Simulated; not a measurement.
Theory: DFT PBE, scalar-relativistic, plane waves, PAW. Settings: cutoff 420 eV, Γ-centred meshes spaced at most about 0.3 Å⁻¹, and about 0.25 Å⁻¹ or finer for metals (2π included), Gaussian smearing. No spin polarisation.

These are static total energies at zero pressure.

Two forms of Zn3O were relaxed alike.

A.

```
Zn O
1.0
     3.71108   -2.83406    0.00000
     3.71108    2.83406    0.00000
     0.00000    0.00000    5.54079
Zn O
6 2
Direct
  0.55951 0.44049 0.75000
  0.44049 0.55951 0.25000
  0.79585 0.79585 0.00000
  0.20415 0.20415 0.00000
  0.20415 0.20415 0.50000
  0.79585 0.79585 0.50000
  0.07126 0.92874 0.25000
  0.92874 0.07126 0.75000
```

B.

```
Zn O
1.0
     3.09816    0.00000    0.00000
    -1.54908    2.68309    0.00000
     0.00000    0.00000    6.88604
Zn O
3 1
Cartesian
  0.0000 0.0000 0.4352
  0.0000 1.7887 4.4728
  1.5491 0.8944 2.5388
  0.0000 1.7887 6.3941
```

Problem. Which would you expect to be lower, and how large is the difference?

Solution. B is lower, by 81 meV/atom. A has space group Cmcm (No. 63), 14.6 Å³/atom and no gap on its mesh; B has space group P3m1 (No. 156), 14.3 Å³/atom and no gap. Counting Zn atoms around O (those within 1.25 times the shortest such distance or 1.15 times the sum of covalent radii), A has O 5 and B has O 4. In A, Zn on a site of symmetry m2m is surrounded by 1 O at 2.09 Å and 4 Zn at 2.62 Å; Zn on a site of symmetry 2 is surrounded by 2 O at 2.09 Å and 4 Zn at 2.62–2.77 Å; O has 5 Zn at 2.09 Å. In B, Zn on its first site is surrounded by 3 O at 2.01 Å and 3 Zn at 2.76 Å; around Zn on its second site lie 1 O at 1.92 Å and 3 Zn at 2.63 Å; around O lie 4 Zn at 1.92–2.01 Å; 1 more site not described. Both come from invented guesses.

Cells relaxed within their symmetry can be saddle points.
